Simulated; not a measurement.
The system is MnCl2.

```
CELL_PARAMETERS angstrom
3.16372 3.16372 6.32745
3.16372 -3.16372 0.00000
3.16372 3.16372 0.00000
ATOMIC_POSITIONS crystal
Mn 0.00000 0.00000 0.00000
Mn 0.50000 0.50000 0.00000
Cl 0.25000 0.00000 0.25000
Cl 0.75000 0.50000 0.25000
Cl 0.75000 0.00000 0.75000
Cl 0.25000 0.50000 0.75000
```

The cell comes from a database or a generator and needn't be the stable form of this composition.

The cell isn't the ideal one: another cell of the same crystal, with 6 atoms.

Base run:

```yaml
Program: an electronic-structure code
Functional: PBEsol
Potentials_or_basis: built-in PAW
Cutoff: "420 eV (not typed: the program's choice for these potentials)"
k_mesh: 5 × 5 × 5
Occupations: gaussian, width 0.05 eV
Spin: collinear spin, antiferromagnetic start
Starting_moments: "[4.0, -4.0, 0.0, 0.0, 0.0, 0.0] μB"
```

Its results: band gap on the k mesh 1.86 eV; pressure -2.4 GPa; net moment 0.00 μB per cell; site moments Mn +4.48, -4.48; Cl +0.00, -0.00 μB.

The run is repeated on the same cell with these changes: functional from PBEsol to r2SCAN; cutoff from 420 eV (not typed: the program's choice for these potentials) to 500 eV (not typed: the program's choice for these potentials); hubbard terms from none to Mn d U = 7 eV; hubbard projectors from none to ortho-atomic (the default). What comes out?

Band gap on the k mesh 3.66 eV; pressure 3.1 GPa; net moment 0.00 μB per cell; site moments Mn +4.72, -4.72; Cl -0.00, +0.00 μB.

Several settings changed at once, so the effect can't be laid on one alone.

Caveats: odd divisions of the mesh miss points on the zone boundary, where band edges often lie, so the gap on the mesh can be too wide; the PAW data sets come from PBE, with cores solved anew for the run's functional, which leaves a small shift of forces and pressure; the magnetic or orbital state may not be the lowest (some runs).

A k mesh can miss the band edges.

Wall-clock times with 6 atoms in the input: PBEsol single point, 6.3 s; r2SCAN+U single point, 21 s. They ran on 2 threads of Arm Neoverse V1. Launch command: `dft run input.yaml --threads 2 --pin off --max-ram 5632MiB --backend cpu --events-out ev --progress --plain --runs-dir out`. The times give a sense of scale, and aren't a controlled comparison. The hosts were shared, so the times are rough. The program was a development build.
